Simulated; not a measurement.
The elements of this relaxed trial crystal are hidden behind letters.

```
lattice vectors (Å)
   5.8734    0.0000    0.0000
  -2.9367    5.0866    0.0000
   0.0000    0.0000    9.4311
fractional positions
X 0.1690 0.8310 0.8333
X 0.1690 0.3380 0.5000
X 0.6620 0.8310 0.1667
X 0.8310 0.1690 0.8333
X 0.8310 0.6620 0.5000
X 0.3380 0.1690 0.1667
Z 0.0000 0.5000 0.9176
Z 0.0000 0.0000 0.8333
Z 0.5000 0.0000 0.7491
Z 0.0000 0.6889 0.6667
Z 0.3111 0.0000 0.0000
Z 0.0000 0.3111 0.6667
Z 0.0000 0.0000 0.5000
Z 0.0000 0.5000 0.4157
Z 0.5000 0.5000 0.5843
Z 0.3111 0.3111 0.3333
Z 0.6889 0.0000 0.0000
Z 0.6889 0.6889 0.3333
Z 0.5000 0.5000 0.0824
Z 0.5000 0.0000 0.2509
Z 0.0000 0.0000 0.1667
```

Level of theory: DFT PBE, scalar-relativistic, plane waves, PAW. Settings of the last relaxation (21-atom cell): 420 eV, 6×6×4 k points, Gaussian smearing of 0.10 eV, no spin polarisation.

| Quantity | Value |
| --- | --- |
| Space group | P6_222 (No. 180) |
| Conventional cell | a = 5.873 Å, c = 9.431 Å |
| Volume per atom | 13.42 Å³ |
| Density | 4.06 g/cm³ |
| Energy over the elements | −0.65 eV/atom |
| Gap on the 6×6×4 mesh of the 21-atom cell | 0 eV (a metal) |

Energies are uncorrected and count from the elements' standard states at the same level.

Q: X is a p-block element of period 4 and Z is a p-block element of period 2. Which elements are they?

A: X = As, Z = O, so the formula is As2O5. Density times volume gives a mean mass of 4.06 × 13.42/1.6605 = 32.8 u per atom, and this set has 32.8 u. Around As lie 1 O at 1.72 Å and 4 O at 1.82–1.86 Å; around O on a site of symmetry 2 lie 2 As at 1.86 Å; O on a site of symmetry 222 has 2 As at 1.72 Å; 1 more site not described. Other sets within the hints have nearly the same mass, so mass alone doesn't settle it; this one was computed.

Symmetry constrained the relaxation, so the result can be a saddle point. Another cell of As2O5 relaxed alike, in Amm2, lies 257 meV/atom lower, so this cell isn't the stable form at this level.

Wall time of the runs, where recorded: PBE single point (21 atoms), 21 s; PBE cell relaxation (3 runs, 7 to 21 atoms), 76 s to 8.1 min each. They ran on one thread of Arm Neoverse V1. Launch command: `dft run input.yaml --threads 1 --pin off --max-ram 2560MiB --backend cpu --events-out ev --progress --plain --runs-dir out`. The times give a sense of scale, and aren't a controlled comparison. The hosts were shared, and the program was a development build.
